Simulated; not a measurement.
# Energy ranking of V₂MoS₆ structures

All numbers below come from an electronic-structure code, DFT PBE, scalar-relativistic, plane waves, PAW. Settings: cutoff 420 eV, Γ-centred meshes spaced at most about 0.3 Å⁻¹, and about 0.25 Å⁻¹ or finer for metals (2π included), Gaussian smearing. Spin is collinear in cells that carry moments; the others ran without spin or lost their moments.

The zero of energy is the elements' standard structures at the same level; no fitted shifts are applied.

All energies are static (0 K, no zero-point motion). Only the structures computed here compete, so a lower one can exist. For metals, differences of a few meV/atom aren't resolved. No dispersion correction is applied, so the spacing and binding between layers, chains or molecules are poorly described (P-6m2 at 21.8 Å³/atom, P-6m2 at 25.3 Å³/atom, P-31m, P-3m1), and this can change margins and order among such cells. No Hubbard U is applied to the 3d shell of V. The reference form of S is held partly by dispersion forces, which this level lacks. The magnetic state reached may not be the lowest.

Invented guesses were relaxed alike, and ends that match in structure, energy and magnetic state were merged. ΔE counts from the first row. Coordination counts S atoms around Mo and V (those within 1.25 times the shortest such distance or 1.15 times the sum of covalent radii, 1.27 where that leaves under three). The ends were matched against large subsets of the Crystallography Open Database and the Materials Project, so a missing match doesn't prove that a structure is unreported.

```tsv
#	reached from	type and space group	atoms	Å³/atom	coordination	ΔE (meV/atom)	gap on mesh (eV)	moments	in databases
1	V/Mo ordered on a cell of MoS2	P-6m2 (No. 187)	9	21.8	V 6, Mo 6	0	0.00	opposed, 0.8 μB	no match
2	V/Mo ordered on a cell of MoS2	P-6m2 (No. 187)	9	25.3	V 6, Mo 6	0	0.00	parallel, 0.8 μB	no match
3	V and Mo ordered on cadmium iodide sites	P-31m (No. 162)	9	20.2	V 6, Mo 6	99	0.00	none	no match
4	V/Mo ordered on a cell of MoS2	P-3m1 (No. 164)	9	19.7	V 6, Mo 6	103	0.00	none	no match
```

The first two are tied within the noise. The first: Space group P-6m2 (No. 187), hexagonal, a = 3.182 Å, c = 22.408 Å. V is surrounded by 6 S at 2.36 Å; around Mo lie 6 S at 2.41 Å; S on its first site is surrounded by 3 V at 2.36 Å; S on its second site is surrounded by 3 V at 2.36 Å; S on its third site has 3 Mo at 2.41 Å. Its energy over the elements is −0.89 eV/atom. It lies below the elements, which doesn't yet make it stable against other compounds or structures. An observed structure of this formula, if there is one, may be missing.

```cif
data_structure
_symmetry_space_group_name_H-M 'P 1'
_symmetry_Int_Tables_number 1
_cell_length_a 3.1820
_cell_length_b 3.1820
_cell_length_c 22.4085
_cell_angle_alpha 90.000
_cell_angle_beta 90.000
_cell_angle_gamma 120.000
_cell_volume 196.49
loop_
_atom_site_label
_atom_site_type_symbol
_atom_site_fract_x
_atom_site_fract_y
_atom_site_fract_z
_atom_site_occupancy
V1 V 0.00000 0.00000 0.83395 1
V2 V 0.00000 0.00000 0.16604 1
Mo1 Mo 0.00000 0.00000 0.50001 1
S1 S 0.33333 0.66667 0.90039 1
S2 S 0.33333 0.66667 0.23248 1
S3 S 0.33333 0.66667 0.56976 1
S4 S 0.33333 0.66667 0.09960 1
S5 S 0.33333 0.66667 0.43026 1
S6 S 0.33333 0.66667 0.76751 1
```

The second: Space group P-6m2 (No. 187), hexagonal, a = 3.183 Å, c = 25.935 Å. V has 6 S at 2.36 Å; around Mo lie 6 S at 2.41 Å; S on its first site is surrounded by 3 Mo at 2.41 Å; S on its second site has 3 V at 2.36 Å; 1 more site not described. Counting S atoms around Mo and V, the first and the second both have V 6, Mo 6. Cells relaxed within their symmetry can be saddle points.

```yaml
crystal:
  lattice:
    - [3.18265, 0.00000, 0.00000]
    - [-1.59132, 2.75625, 0.00000]
    - [0.00000, 0.00000, 25.93539]
  atoms:
    - { symbol: V, position: [0.33333, 0.66667, 0.73292] }
    - { symbol: V, position: [0.33333, 0.66667, 0.26708] }
    - { symbol: Mo, position: [0.66667, 0.33333, 0.00000] }
    - { symbol: S, position: [0.33333, 0.66667, 0.06026] }
    - { symbol: S, position: [0.66667, 0.33333, 0.79024] }
    - { symbol: S, position: [0.66667, 0.33333, 0.32447] }
    - { symbol: S, position: [0.33333, 0.66667, 0.93974] }
    - { symbol: S, position: [0.66667, 0.33333, 0.67553] }
    - { symbol: S, position: [0.66667, 0.33333, 0.20976] }
```

Some structure types and database cells were kept out of the candidates from the start, so a known form may be missing.
